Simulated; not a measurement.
input.yaml

```yaml
crystal:
  lattice:
    - [5.6325226833, 0.0, 0.0]
    - [-2.8162613417, 4.8779077312, 0.0]
    - [0.0, 0.0, 3.4616201743]
  atoms:
    - { symbol: Tl, position: [1.0, 0.0, 0.0] }
    - { symbol: Tl, position: [0.3333333333, 0.6666666667, 0.5] }
    - { symbol: Tl, position: [0.6666666667, 0.3333333333, 0.5] }
hamiltonian:
  xc: pbe
  pseudopotentials:
    kind: paw
    paw:
      Tl: "pseudopotentials/Tl.paw"
basis:
  ecutwfc: 420
  fft_grid_basis: typed
kpoints:
  mp_grid: { grid: [9, 9, 12], shift: [0, 0, 0] }
magnetization:
  spin_polarized: false
scf:
  occupations: { method: fermi_dirac, width: 0.1 }
output:
  write_density: true
  write_potential: true
  elf: true
  volumetric_format: npy
```

Output

```
Engine: dft, x86_64-unknown-linux-gnu
Pseudopotentials: kind: paw
Pseudopotential: Tl, paw, valence charge 13, recommended cutoff 420 eV (normal) 
Functional definition: PBE
  parameter kappa = 0.804
  parameter beta = 0.06672455060314922
  exchange = pbe_x(kappa = kappa, mu = beta*pi^2/3)
  correlation = pbe_c(beta = beta)
Crystal: 3 atoms, lattice volume = 95.108 Å³
Basis set: ecut = 420 eV, 1847 PW (Γ)
Bands: 24, of which v1, the nominal top of the filled ones, is band 20 counted from 1 (19 counted from 0)
Symmetry: 24 space group operations
Space group: P6/mmm (ITA 191), of the structure as read, at distance tolerance 4.6e-5 Å
k-points: 84 of 972
Non-local potential: Tl, projectors of the file, l = 0: 2, l = 1: 2, l = 2: 2, l = 3: 1
PAW form: soft (Blöchl's): semilocal exchange-correlation on the pseudo side does not see the compensation charge
PAW one-centre angular grid: Tl, 590 points (default); XC on 64 Gauss nodes
Initial density: superposition of atomic densities (neutral atoms: chi_scale 0, normalization atom), corrected by the library's trained network
Initial wavefunctions: pseudopotential atomic-orbital guess
Functional: x = pbe(κ = 0.804, μ = 0.2195149727645171), c = pbe(β = 0.06672455060314922)
SCF iter   1: F=—  HF=-34332.438352 eV  |F-HF|=—  |Δ(HF+E_count)|=         —  Δρ=7.79e-4  dr2=9.43e-4  ethr=1.77e-3  ⟨swp⟩=5.7  Hψ=8769  notcnv=0
SCF iter   2: F=—  HF=-34332.435114 eV  |F-HF|=—  |Δ(HF+E_count)|=   3.24e-3  Δρ=4.82e-4  dr2=3.97e-4  ethr=2.42e-6  ⟨swp⟩=2.1  Hψ=3932  notcnv=0
SCF iter   3: F=—  HF=-34332.435097 eV  |F-HF|=—  |Δ(HF+E_count)|=   1.71e-5  Δρ=1.06e-4  dr2=1.73e-5  ethr=1.02e-6  ⟨swp⟩=2.9  Hψ=3609  notcnv=0
SCF iter   4: F=—  HF=-34332.435096 eV  |F-HF|=—  |Δ(HF+E_count)|=   1.11e-6  Δρ=3.36e-5  dr2=1.33e-6  ethr=4.45e-8  ⟨swp⟩=2.9  Hψ=3657  notcnv=0
SCF iter   5: F=—  HF=-34332.435096 eV  |F-HF|=—  |Δ(HF+E_count)|=   3.35e-7  Δρ=9.41e-6  dr2=1.11e-7  ethr=3.41e-9  ⟨swp⟩=2.9  Hψ=3506  notcnv=0
SCF iter   6: F=-34332.435096 eV  HF=-34332.435096 eV  |F-HF|=3.48e-9  |Δ(HF+E_count)|=   3.51e-8  Δρ=2.59e-6  dr2=6.22e-9  ethr=2.56e-10  ⟨swp⟩=2.4  Hψ=4519  notcnv=0
SCF 1 converged in 6 iterations: F = -34332.435096 eV  dr2 = 6.22e-9
SCF converged after 6 iterations
Free energy (F): -34332.435096 eV
Harris-Foulkes:  -34332.435096 eV  (|F-HF|=3.48e-9)
Internal energy: -34332.383379 eV  (E = F + TS)
E sigma→0 (E₀):  -34332.409238 eV
Entropy (-TS):   -0.051717 eV (-17.239 meV/atom)
Fermi energy:    9.054971 eV
--- Per-component energies (eV) ---
  E_band       = -27.242204
  E_kinetic    = 999.092067
  E_local      = -2812.971467  (includes V_loc(G=0)·N_el)
  E_nonlocal   = 951.366785
  E_hartree    = 1038.972410
  E_xc         = -691.551076
  E_vxc        = -425.452371  (∫ρ·V_xc dr)
  E_paw        = -30491.806003  (= ΣΔE_a)
  E_vpaw       = -817.223441  (= ΣTr[D̂ρ^β])
  E_aug_tail   = 0.000101  (compensation charges beyond the density's cutoff)
  E_ewald      = -3325.486196
  E_smearing   = -0.051717  (= −TS)
  E_closure    = -0.000000  (closes the sum)
  Σ components = -34332.435096   (vs F -34332.435096, Δ=0.00e0)
--- Band table (eV; the first three rows and the last of 84) ---
  k-point 0: bands = ["-2.8115", "-2.5225", "-2.5100", "-2.5100", "-2.4931", "-2.3607", "-2.3607", "-2.3382", "-2.3382", "-2.2924", "-2.2924", "-2.2908", "-2.2908", "-2.0690", "-2.0690", "-0.3841", "4.4899", "4.8152", "8.6951", "8.6951", "8.8460", "8.8460", "13.5125", "17.3535"]
  k-point 1: bands = ["-2.7840", "-2.5083", "-2.5083", "-2.4875", "-2.4640", "-2.4081", "-2.4081", "-2.3662", "-2.3662", "-2.2793", "-2.2793", "-2.2569", "-2.2569", "-2.0744", "-2.0744", "-0.2897", "4.5325", "4.8884", "8.7827", "8.7827", "8.9528", "8.9528", "12.6137", "17.7361"]
  k-point 2: bands = ["-2.7103", "-2.5048", "-2.5048", "-2.4839", "-2.4839", "-2.4184", "-2.4184", "-2.3916", "-2.3854", "-2.2759", "-2.2759", "-2.2126", "-2.2126", "-2.0850", "-2.0850", "-0.0034", "4.6451", "5.1105", "9.0358", "9.0358", "9.2679", "9.2679", "11.0539", "15.8375"]
  k-point 83: bands = ["-2.6991", "-2.6781", "-2.5086", "-2.5086", "-2.5004", "-2.5004", "-2.4397", "-2.4397", "-2.3103", "-2.2318", "-2.2318", "-2.0486", "-2.0216", "-2.0216", "-2.0179", "4.1605", "4.1605", "4.5201", "6.9411", "7.7243", "7.7243", "12.5568", "13.1707", "13.1707"]
```

Launched by

```sh
dft run input.yaml --threads 1 --pin off --max-ram 3584MiB --backend cpu --events-out ev --progress --plain --runs-dir out
```

On 1 thread of Intel(R) Xeon(R) Platinum 8259CL CPU @ 2.50GHz (Skylake/Cascade Lake) (shared host) this took about 13 s of wall time and 11 s of CPU time.
